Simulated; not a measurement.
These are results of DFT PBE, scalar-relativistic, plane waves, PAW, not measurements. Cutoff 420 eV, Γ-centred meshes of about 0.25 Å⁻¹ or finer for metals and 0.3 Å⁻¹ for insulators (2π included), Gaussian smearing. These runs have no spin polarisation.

This relaxed Cu2MoN3 cell comes from a structure search over trial cells.

```yaml
crystal:
  lattice:
    - [2.95431, 0.00000, 0.00000]
    - [-1.47715, 2.55850, 0.00000]
    - [0.00000, 0.00000, 8.12401]
  atoms:
    - { symbol: Cu, position: [0.33333, 0.66667, 0.36296] }
    - { symbol: Cu, position: [0.66667, 0.33333, 0.63704] }
    - { symbol: Mo, position: [0.00000, 0.00000, 0.00000] }
    - { symbol: N, position: [0.33333, 0.66667, 0.85312] }
    - { symbol: N, position: [0.66667, 0.33333, 0.14688] }
    - { symbol: N, position: [0.00000, 0.00000, 0.50000] }
```

Wave vectors count in units of this cell's reciprocal vectors.

Question: Is this structure dynamically stable?

Answer: No. The phonons on a 3×3×1 q mesh of the computed 6-atom cell go imaginary, to 380i cm⁻¹ at q = (0.00, 0.00, 0.00). (Phonon run: 12×12×4 k mesh, Gaussian smearing of 0.10 eV.) With atoms moved at random and symmetry off, it falls by 181 meV/atom into Cm (No. 8). Conventional cell: a = 5.281 Å, b = 3.004 Å, c = 8.453 Å, β = 102.7°. Around Cu on its first site lie 4 N at 1.93–2.05 Å; Cu on its second site is surrounded by 4 N at 1.94–2.05 Å; around Mo lie 3 N at 1.94–1.99 Å, 2 N at 2.16 Å and 1 N at 2.32 Å; around N on its first site lie 1 Cu at 1.94 Å, 1 Mo at 1.94 Å and 2 Mo at 2.16 Å; 2 more sites not described.

```cif
data_structure
_symmetry_space_group_name_H-M 'P 1'
_symmetry_Int_Tables_number 1
_cell_length_a 3.0376
_cell_length_b 3.0376
_cell_length_c 8.4533
_cell_angle_alpha 101.021
_cell_angle_beta 101.021
_cell_angle_gamma 59.263
_cell_volume 65.40
loop_
_atom_site_label
_atom_site_type_symbol
_atom_site_fract_x
_atom_site_fract_y
_atom_site_fract_z
_atom_site_occupancy
Cu1 Cu 0.78512 0.78512 0.37307 1
Cu2 Cu 0.20757 0.20757 0.62735 1
Mo1 Mo 0.03106 0.03106 0.99950 1
N1 N 0.28005 0.28005 0.86193 1
N2 N 0.69805 0.69805 0.13872 1
N3 N 0.49489 0.49489 0.49942 1
```

Phonons of metals hang on the k mesh and the smearing.

Wall-clock times, where recorded: PBE cell relaxation (2 runs, 6 atoms), 51 to 66 s each on 1 to 4 threads; PBE phonon run, 12 min on 3 threads. They ran on Arm Neoverse V1. Launch command of the longest: `dft run input.yaml --threads 3 --pin off --max-ram 7680MiB --backend cpu --events-out ev --progress --plain --runs-dir out`. Each time covers all that its run computed. The hosts were shared, and the program was a development build.
